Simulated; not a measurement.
# GdMg3 in the AuCu3-type structure

Computed with an electronic-structure code (plane waves, PAW, 420 eV cutoff): PBE, scalar-relativistic, collinear spin, Γ-centred 8×8×4 mesh, 0.05 eV Gaussian smearing; PAW files: the program's generated set soft_2.

```xyz
8
Lattice="4.6927 0.0000 4.6927 0.0000 4.6927 4.6927 0.0000 0.0000 9.3855" Properties=species:S:1:pos:R:3 pbc="T T T"
Gd    0.0000    0.0000    0.0000
Mg    0.0000    2.3464    2.3464
Mg    2.3464    2.3464    9.3855
Mg    2.3464    0.0000    2.3464
Gd    0.0000    0.0000    4.6927
Mg    0.0000    2.3464    7.0391
Mg    2.3464    2.3464    4.6927
Mg    2.3464    0.0000    7.0391
```

This is a trial structure; measured cells of the compound in the Crystallography Open Database are in space group Fm-3m.

Magnetic state: antiferromagnetic, site spin moments Gd 7.47, -7.47 μB.

Cell and atoms are those of this level's equilibrium.

The cell has space group Pm-3m (read at 0.01 Å). In it the stress is 0.00, 0.00, 0.00, 0.00, 0.00, 0.00 GPa and the largest force component 0.000 eV/Å. Each change below starts from this cell, without further relaxation. Stress is in GPa, positive in compression, in the order xx, yy, zz, yz, xz, xy; energies are counted from the cell above and are free energies with the smearing's entropy, which match forces and stress in a metal.

Q: What happens when atom 6 (Mg) is moved by 0.20 Å along y?

A: The energy changes by 63.5 meV per cell, and the force on it along the shift is -0.637 eV/Å (−F/u = 3.18 eV/Å²). Stress: 0.09, 0.08, 0.16, 0.00, 0.00, 0.00. Spin moments: Gd 7.41, -7.41 μB.
```
atom  Fx (eV/Å)      Fy      Fz
 Gd1      0.000   0.228  -0.197
 Mg2      0.000   0.007   0.000
 Mg3      0.000   0.011   0.000
 Mg4      0.061   0.076   0.000
 Gd5      0.000   0.228   0.197
 Mg6      0.000  -0.637   0.000
 Mg7      0.000   0.011   0.000
 Mg8     -0.061   0.076   0.000
```
In a harmonic crystal the energy would rise by −½F·u = ½ × 3.18 × 0.20² eV = 63.7 meV, which matches.

Q: One atom was moved along a Cartesian axis, and these forces appeared. Which atom, and about how far?
```tsv
atom	Fx (eV/Å)	Fy	Fz
Gd1	0.000	-0.033	0.000
Mg2	0.000	0.057	-0.048
Mg3	-0.048	0.057	0.000
Mg4	0.000	0.014	0.000
Gd5	0.000	-0.222	0.000
Mg6	0.000	0.057	0.048
Mg7	0.048	0.057	0.000
Mg8	0.000	0.014	0.000
```

A: Atom 5 (Gd) is moved by 0.05 Å along y; the energy changes by 5.5 meV per cell.

Q: A single strain component, atoms carried along, gave the stress 0.43, 0.36, 0.36, 0.00, 0.00, 0.00. Which component, and about how large?

A: An engineering strain of -1 % in xx; the energy changes by 2.8 meV per cell.

Q: A single strain component, atoms carried along, gave the stress -0.89, -0.89, -1.37, 0.00, 0.00, 0.00. Which component, and about how large?

A: An engineering strain of 3 % in zz; the energy changes by 26.0 meV per cell.

Without a U the 4f levels of Gd lie too near the Fermi level, so their share of the states there, and what hangs on it, is overstated. No spin–orbit coupling, a notable omission for heavy elements. The run wasn't fully tested for a lower electronic state. Site moments are of spin, integrated over atomic spheres.

Cost: 5 timed runs behind this (inputs of 8 atoms) took 30 s to 2.8 min of wall time each (median 55 s), on 2 threads of Arm Neoverse V2. Launch command: `dft run input.yaml --threads 2 --pin off --max-ram 2662MiB --backend cpu --events-out ev --progress --plain --runs-dir out`. The hosts were shared with other jobs. The program was a development build.
